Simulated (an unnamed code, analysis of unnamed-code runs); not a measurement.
## Can an added hole hop between O atoms in Al2O3 (R-3c)?

Aim: the energy barrier that a trapped hole meets when it moves from one O atom to another one nearby in Al2O3 (R-3c). The model is a cell of 80 host atoms.

Method: plane-wave PAW DFT, PBEsol+U; relaxation of all atoms of a supercell at fixed charge in a uniform background; PAW set soft_1, in the unnamed code.

### 1. The starting structure

The cell holds 80 atoms: 32 Al and 48 O. Its edges and angles: a = 10.278 Å, b = 10.278 Å, c = 10.278 Å, α = 55.3°, β = 55.3°, γ = 55.3°. It derives from Al2O3 (space group R-3c). Nearest the centre at fractional (0.674, 0.153, 0.424): Al53 at 1.35 Å, O45 at 1.37 Å, O49 at 1.37 Å, O80 at 2.19 Å, Al62 at 2.30 Å, O18 at 2.39 Å, Al44 at 2.40 Å, Al41 at 2.40 Å.

Hubbard terms: O p 7.0 eV. They were chosen, not fitted, to curb self-interaction in the shells named, the trial site's among them. The two sites are O49 and O45. The cell's shortest repeat is 9.5 Å.

### 2. The cell without the carrier

The neutral cell is relaxed first, from small random displacements, so that bond lengths and moments with the carrier can be set beside those of a relaxed cell without it.

neutral.relax/input.yaml reads:

```yaml
crystal:
  lattice:
    - [4.77330533, 2.75586912, 8.67524507]
    - [-4.77330533, 2.75586912, 8.67524507]
    - [0.0, -5.51173823, 8.67524507]
  atoms:
    - { symbol: Al, position: [0.323977, 0.323977, 0.323977] }
    - { symbol: Al, position: [0.426023, 0.426023, 0.426023] }
    - { symbol: Al, position: [0.073977, 0.073977, 0.073977] }
    - { symbol: Al, position: [0.176023, 0.176023, 0.176023] }
    - { symbol: O, position: [0.222084, 0.027916, 0.375] }
    - { symbol: O, position: [0.472084, 0.125, 0.277916] }
    - { symbol: O, position: [0.027916, 0.375, 0.222084] }
    - { symbol: O, position: [0.375, 0.222084, 0.027916] }
    - { symbol: O, position: [0.125, 0.277916, 0.472084] }
    - { symbol: O, position: [0.277916, 0.472084, 0.125] }
    - { symbol: Al, position: [0.323977, 0.323977, 0.823977] }
    - { symbol: Al, position: [0.426023, 0.426023, 0.926023] }
    - { symbol: Al, position: [0.073977, 0.073977, 0.573977] }
    - { symbol: Al, position: [0.176023, 0.176023, 0.676023] }
    - { symbol: O, position: [0.222084, 0.027916, 0.875] }
    - { symbol: O, position: [0.472084, 0.125, 0.777916] }
    - { symbol: O, position: [0.027916, 0.375, 0.722084] }
    - { symbol: O, position: [0.375, 0.222084, 0.527916] }
    - { symbol: O, position: [0.125, 0.277916, 0.972084] }
    - { symbol: O, position: [0.277916, 0.472084, 0.625] }
    - { symbol: Al, position: [0.323977, 0.823977, 0.323977] }
    - { symbol: Al, position: [0.426023, 0.926023, 0.426023] }
    - { symbol: Al, position: [0.073977, 0.573977, 0.073977] }
    - { symbol: Al, position: [0.176023, 0.676023, 0.176023] }
    - { symbol: O, position: [0.222084, 0.527916, 0.375] }
    - { symbol: O, position: [0.472084, 0.625, 0.277916] }
    - { symbol: O, position: [0.027916, 0.875, 0.222084] }
    - { symbol: O, position: [0.375, 0.722084, 0.027916] }
    - { symbol: O, position: [0.125, 0.777916, 0.472084] }
    - { symbol: O, position: [0.277916, 0.972084, 0.125] }
    - { symbol: Al, position: [0.323977, 0.823977, 0.823977] }
    - { symbol: Al, position: [0.426023, 0.926023, 0.926023] }
    - { symbol: Al, position: [0.073977, 0.573977, 0.573977] }
    - { symbol: Al, position: [0.176023, 0.676023, 0.676023] }
    - { symbol: O, position: [0.222084, 0.527916, 0.875] }
    - { symbol: O, position: [0.472084, 0.625, 0.777916] }
    - { symbol: O, position: [0.027916, 0.875, 0.722084] }
    - { symbol: O, position: [0.375, 0.722084, 0.527916] }
    - { symbol: O, position: [0.125, 0.777916, 0.972084] }
    - { symbol: O, position: [0.277916, 0.972084, 0.625] }
    - { symbol: Al, position: [0.823977, 0.323977, 0.323977] }
    - { symbol: Al, position: [0.926023, 0.426023, 0.426023] }
    - { symbol: Al, position: [0.573977, 0.073977, 0.073977] }
    - { symbol: Al, position: [0.676023, 0.176023, 0.176023] }
    - { symbol: O, position: [0.722084, 0.027916, 0.375] }
    - { symbol: O, position: [0.972084, 0.125, 0.277916] }
    - { symbol: O, position: [0.527916, 0.375, 0.222084] }
    - { symbol: O, position: [0.875, 0.222084, 0.027916] }
    - { symbol: O, position: [0.625, 0.277916, 0.472084] }
    - { symbol: O, position: [0.777916, 0.472084, 0.125] }
    - { symbol: Al, position: [0.823977, 0.323977, 0.823977] }
    - { symbol: Al, position: [0.926023, 0.426023, 0.926023] }
    - { symbol: Al, position: [0.573977, 0.073977, 0.573977] }
    - { symbol: Al, position: [0.676023, 0.176023, 0.676023] }
    - { symbol: O, position: [0.722084, 0.027916, 0.875] }
    - { symbol: O, position: [0.972084, 0.125, 0.777916] }
    - { symbol: O, position: [0.527916, 0.375, 0.722084] }
    - { symbol: O, position: [0.875, 0.222084, 0.527916] }
    - { symbol: O, position: [0.625, 0.277916, 0.972084] }
    - { symbol: O, position: [0.777916, 0.472084, 0.625] }
    - { symbol: Al, position: [0.823977, 0.823977, 0.323977] }
    - { symbol: Al, position: [0.926023, 0.926023, 0.426023] }
    - { symbol: Al, position: [0.573977, 0.573977, 0.073977] }
    - { symbol: Al, position: [0.676023, 0.676023, 0.176023] }
    - { symbol: O, position: [0.722084, 0.527916, 0.375] }
    - { symbol: O, position: [0.972084, 0.625, 0.277916] }
    - { symbol: O, position: [0.527916, 0.875, 0.222084] }
    - { symbol: O, position: [0.875, 0.722084, 0.027916] }
    - { symbol: O, position: [0.625, 0.777916, 0.472084] }
    - { symbol: O, position: [0.777916, 0.972084, 0.125] }
    - { symbol: Al, position: [0.823977, 0.823977, 0.823977] }
    - { symbol: Al, position: [0.926023, 0.926023, 0.926023] }
    - { symbol: Al, position: [0.573977, 0.573977, 0.573977] }
    - { symbol: Al, position: [0.676023, 0.676023, 0.676023] }
    - { symbol: O, position: [0.722084, 0.527916, 0.875] }
    - { symbol: O, position: [0.972084, 0.625, 0.777916] }
    - { symbol: O, position: [0.527916, 0.875, 0.722084] }
    - { symbol: O, position: [0.875, 0.722084, 0.527916] }
    - { symbol: O, position: [0.625, 0.777916, 0.972084] }
    - { symbol: O, position: [0.777916, 0.972084, 0.625] }
basis:
  ecutwfc: 420
  xc_grid: 2
hamiltonian:
  xc: pbesol
  hubbard:
    sites: [{ species: O, l: p, u_eff: 7.0 }]
    projectors: ortho-atomic
  pseudopotentials: { kind: paw, paw: { folder: soft_1 }, xc_functional: pbe }
kpoints:
  mp_grid: { grid: [1, 1, 1] }
scf:
  occupations: { method: fermi_dirac, width: 0.01 }
  max_iter: 120
  lower_state_search: "off"
output:
  forces: true
relax:
  f_tol: 0.02
  max_steps: 70
  random_displacement: { amplitude: 0.04, seed: 7107 }
checkpoint:
  write: "../neutral.relax.run"
  compress: false
  write_wavefunctions: true
  write_every: 100000
```

Command:

```console
> dft run input.yaml --threads 4 --pin off --max-ram 9420MiB --backend cpu --events-out ev --progress --plain --runs-dir out
```

Numbers of over 12 decimals in the logs are rounded to 6 here.

The log of the run:

```text
[... repeated set-up lines and file paths are left out, and long positions are rounded to six places ...]
Engine: dft, x86_64-unknown-linux-gnu
Pseudopotentials: kind: paw
Pseudopotential: Al, paw, valence charge 3, recommended cutoff 420 eV (normal), soft_1/Al.paw
Pseudopotential: O, paw, valence charge 6, recommended cutoff 420 eV (normal), soft_1/O.paw
Functional definition: PBEsol
  exchange = pbesol_x
  correlation = pbesol_c
Crystal: 80 atoms, lattice volume = 684.717 Å³
Basis set: ecut = 420 eV, 13355 PW (Γ), exchange–correlation on 144×144×144 points (8 copies of the dense FFT grid, shifted against one another)
Bands: 272, of which v1, the nominal top of the filled ones, is band 192 counted from 1 (191 counted from 0)
Symmetry: 1 space group operations
k-points: 1
Non-local potential: Al, projectors of the file, l = 0: 2, l = 1: 2, l = 2: 1
Non-local potential: O, projectors of the file, l = 0: 2, l = 1: 2, l = 2: 1
PAW form: soft (Blöchl's): semilocal exchange-correlation on the pseudo side does not see the compensation charge
PAW frozen core: Al, regenerated for the run's functional, and the local potential with it (the file was generated under x = pbe(κ = 0.804, μ = 0.219515), c = pbe(β = 0.066725))
PAW frozen core: O, regenerated for the run's functional, and the local potential with it (the file was generated under x = pbe(κ = 0.804, μ = 0.219515), c = pbe(β = 0.066725))
PAW one-centre angular grid: Al, 110 points (default); XC on 64 Gauss nodes
PAW one-centre angular grid: O, 110 points (default); XC on 64 Gauss nodes
[...]
[... 2 atoms left out ...]
  atom  44  Al    -0.00016924    -0.00501544     0.00381893
  atom  45  O      0.00267933    -0.00379986    -0.00118094
  atom  46  O      0.00338958    -0.00077502    -0.00091413
  atom  47  O     -0.00011142     0.00221021    -0.00426356
  [... 1 atom left out ...]
  atom  49  O     -0.00477324     0.00011458    -0.00116034
  [... 3 atoms left out ...]
  atom  53  Al     0.00648119    -0.00395721    -0.00252528
  [... 8 atoms left out ...]
  atom  62  Al    -0.00125806     0.00387933     0.00043294
  [... 17 atoms left out ...]
  atom  80  O      0.00041056    -0.00051035    -0.00093267
  max |Σ_I F_I| component: 1.82e-5 eV/Å
--- Band table (eV) ---
  k-point 0: bands = ["-11.1182", "-10.1095", "-10.1093", "-9.9514", [... 264 left out ...] "20.3029", "20.3036", "20.3044", "20.4820"]
Occupation matrices written to <dir>
--- Relaxed structure (4 steps of the walk, 4 accepted, 0 SCFs on fresh bases) ---
  F+E_penalty+E_count = -43717.28049529 eV   max|allowed force component| = 1.221e-2 eV/Å
  atoms:
    - { symbol: Al, position: [0.323999, 0.323893, 0.323642] }
    - { symbol: Al, position: [0.426329, 0.426345, 0.425945] }
    [... 15 atoms left out ...]
    - { symbol: O, position: [0.375177, 0.221925, 0.528027] }
    [... 22 atoms left out ...]
    - { symbol: Al, position: [0.823987, 0.323908, 0.323663] }
    [... 2 atoms left out ...]
    - { symbol: Al, position: [0.676384, 0.176317, 0.175940] }
    - { symbol: O, position: [0.721968, 0.028402, 0.374780] }
    - { symbol: O, position: [0.971936, 0.125131, 0.278036] }
    - { symbol: O, position: [0.528407, 0.375130, 0.221627] }
    [... 1 atom left out ...]
    - { symbol: O, position: [0.625186, 0.278327, 0.471604] }
    [... 3 atoms left out ...]
    - { symbol: Al, position: [0.573965, 0.074038, 0.573575] }
    [... 8 atoms left out ...]
    - { symbol: Al, position: [0.926323, 0.926302, 0.426054] }
    [... 17 atoms left out ...]
    - { symbol: O, position: [0.778392, 0.971919, 0.624829] }
[key lines of the parts left out:]
SCF converged after 4 iterations
Free energy (F): -43717.280495 eV
Fermi energy:    9.727210 eV
```

It took 24 s on 4 threads of Intel Xeon at 2.80GHz (Skylake/Cascade Lake), shared host; peak memory 0.96 GiB; 78 s of CPU time.

The largest displacement from an ideal site is 0.005 Å.

(Part 1 of 3 ends here.)

[Logs are printed without paths, hosts, clocks, repeated set-up lines and the standing remarks that a program may print on its own settings, such as how far it seeks lower states.]

[Hosts, paths, dates, database ids (printed as entryN), source tags and the programs' standing remarks are cut or masked in the printed files.]
